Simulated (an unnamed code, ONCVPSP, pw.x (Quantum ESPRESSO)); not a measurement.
phosphorus: does the ONCV potential hold in the solid?

* Element: P
* Generator: ONCVPSP 4.0.1.1 (patched build)
* Type: optimised norm-conserving Vanderbilt (ONCV)
* Functional: PBE
* Relativity: scalar-relativistic
* Frozen core: [Ne]
* Valence charge: 5
* Reference configuration: 3s2 (charge +3)
* Partial waves: 3s: rc 1.50 bohr, ncon 4, nbas 7, qcut 5.5 1/bohr, 2 projectors, debl 3.4 Ha; p scattering state at 0.03 Ha: rc 1.55 bohr, ncon 4, nbas 8, qcut 4.8 1/bohr, 1 projector; d scattering state at 0.23 Ha: rc 1.25 bohr, ncon 4, nbas 8, qcut 7.7 1/bohr, 2 projectors, debl 0.5 Ha
* Local potential: polynomial inside 0.80 bohr (lpopt 5, dvloc0 2 Ha)
* Core correction: Teter function, fcfact 4.5, rcfact 1.2

In the p channel the program set the typed energies aside and used 0.050 Ha. In the d channel the program set the typed energies aside and used 0.050, 0.550 Ha.

Atomic tests: cutoffs needed: 12 Ha and 14 Ha (the cutoffs (Ha) at which the residual kinetic energy of the hardest occupied pseudo-wave falls to 1 and 0.1 mHa per electron); ghost test: no bound ghost flagged; GHOST(+) flagged for s at 81.5 eV; largest excitation error: +1061 meV (all-electron minus pseudo) for 3s2 3p3, out of 4 test configurations.

Crystal test: sc P in pw.x 7.5, no spin, 13³ k-points, Fermi–Dirac smearing 0.01 Ry, cutoffs 50/200 Ry. The reference is all-electron LAPW (unnamed code) with the same functional, mesh and smearing; V0 and B0 come from Birch–Murnaghan fits to the pressures at five volumes. Errors are pseudo minus all-electron; Δ is the rms difference of the E(V) curves that follow from these fits, minima aligned, over ±6 % about the mean V0. Mesh and smearing are coarse, so the numbers serve the comparison and aren't converged zero-temperature values; the lattice is a test structure that the element need not adopt.

All-electron: a0 = 2.447 Å (V0 = 14.66 Å³/atom), B0 = 113.3 GPa.

Task: How far does the potential miss the all-electron equation of state?

Result: mean pressure error (GPa): -7.34. The pressure does not cross zero within the volumes sampled, so no fit is given. This is a poor potential for the solid.

```tsv
V (Å³/atom)	P all-electron (GPa)	P pseudo (GPa)
13.890	7.01	-1.29
14.255	3.42	-4.32
14.621	0.27	-7.01
14.987	-2.41	-9.28
15.352	-4.62	-11.13
```

Task: At the middle volume, how do free energy and pressure move when the wave cutoff is lowered (ecutrho kept at four times it)?

Result:

```json
{"cutoff (Ry)": "22", "shift of F (meV/atom)": "+231.4", "shift of P (GPa)": "-4.90"}
{"cutoff (Ry)": "30", "shift of F (meV/atom)": "+45.7", "shift of P (GPa)": "-1.04"}
{"cutoff (Ry)": "40", "shift of F (meV/atom)": "+7.9", "shift of P (GPa)": "-0.11"}
```

The run at the middle volume (84 k-points, 9 iterations) took about 5.6 s on one core of a shared host (Neoverse-V2, 96 threads, 742 GiB, load 79).
